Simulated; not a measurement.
# Trial structures of AlCo: starts and ends

These are results of DFT PBE, scalar-relativistic, plane waves, PAW, not measurements. All cells share a 420 eV cutoff and Γ-centred k meshes spaced at most about 0.3 Å⁻¹ (about 0.25 or finer for metals, 2π included). Collinear spin in cells that started with moments and kept them past the coarse steps, no spin elsewhere.

Each guess was relaxed in cell and atoms at zero pressure, within the symmetry of its start. Temperature and zero-point effects are left out. Coordination counts all near atoms (those within 1.25 times the shortest distance at each site; a plus sign parts nearer from farther groups).

| guess | made from | start group | V start (Å³/atom) | end group | V end (Å³/atom) | coordination at the end | gap on mesh (eV) | largest moment (μB) | E over the lowest end (meV/atom) |
| --- | --- | --- | --- | --- | --- | --- | --- | --- | --- |
| 1 | InCu type | P6_3/mmc | 12.7 | P6_3/mmc (nickel arsenide) | 14.3 | Al 6, Co 8 | 0 | 0.7 | 566 |
| 2 | LiPt type | P-6m2 | 13.0 | ? | ? | ? | ? | ? | ? |
| 3 | random cell | Fm-3m | 14.7 | Fm-3m (rock salt) | 13.7 | Al 6, Co 6 | 0 | 0.0 | 837 |
| 4 | YbAu type | Pm-3m | 13.5 | Pm-3m (caesium chloride) | 11.6 | Al 8+6, Co 8+6 | 0 | 0.0 | 0 |
| 5 | random cell | P6/mmm | 8.6 | P6/mmm | 13.9 | Al 2+6, Co 2+6 | 0 | - | 1164 |

Guess 2 as it starts:

Space group P-6m2 (No. 187). a = 2.703 Å, b = 2.703 Å, c = 4.105 Å, α = 90.00°, β = 90.00°, γ = 120.00°
| atom | site | symmetry | x | y | z |
| --- | --- | --- | --- | --- | --- |
| Al | 1b | -6m2 | 0.0000 | 0.0000 | 0.5000 |
| Co | 1e | -6m2 | 0.6667 | 0.3333 | 0.0000 |

Question: Fill in the missing row: what does this guess relax into, and where does it rank?

Answer: It ends in Al and Co ordered on hcp sites, space group P-6m2 (No. 187), with a = 2.735 Å, c = 3.796 Å, 12.3 Å³/atom and no gap, with moments up to 0.7 μB. It lies 265 meV/atom over the lowest end, above guess 4 and below guess 1. Counting all near atoms, this end has Al 6+6, Co 6+6 and the lowest (guess 4) has Al 8+6, Co 8+6.

```cif
data_structure
_symmetry_space_group_name_H-M 'P-6m2'
_symmetry_Int_Tables_number 187
_cell_length_a 2.7353
_cell_length_b 2.7353
_cell_length_c 3.7962
_cell_angle_alpha 90.000
_cell_angle_beta 90.000
_cell_angle_gamma 120.000
_cell_volume 24.60
loop_
_atom_site_label
_atom_site_type_symbol
_atom_site_symmetry_multiplicity
_atom_site_Wyckoff_symbol
_atom_site_fract_x
_atom_site_fract_y
_atom_site_fract_z
_atom_site_occupancy
Al1 Al 1 b 0.00000 0.00000 0.50000 1
Co1 Co 1 e 0.66667 0.33333 0.00000 1
```

Energies over the elements count from the elements' standard structures at the same level, with no fitted energy shifts.

Question: Is the lowest end bound against the elements?

Answer: Yes: its formation energy is −0.59 eV/atom. It lies below the elements, which doesn't yet make it stable against other compounds or structures.

The magnetic state reached may not be the lowest. Trial moments died out on the coarse mesh in P6/mmm; another magnetic start might hold. Cells relaxed within their symmetry can be saddle points. A lower structure may well exist outside this small set. Some types were kept out of the candidates beforehand, so the set may lack a known form.

Wall time of the runs, where recorded: PBE single point (2 atoms), 3.9 s; PBE cell relaxation (5 runs, 2 to 4 atoms), 47 s to 2.7 min each. They ran on one thread of Arm Neoverse V2. Launch command: `dft run input.yaml --threads 1 --pin off --max-ram 2560MiB --backend cpu --events-out ev --progress --plain --runs-dir out`. Each time covers all that its run computed. The hosts were shared, and the program was a development build.
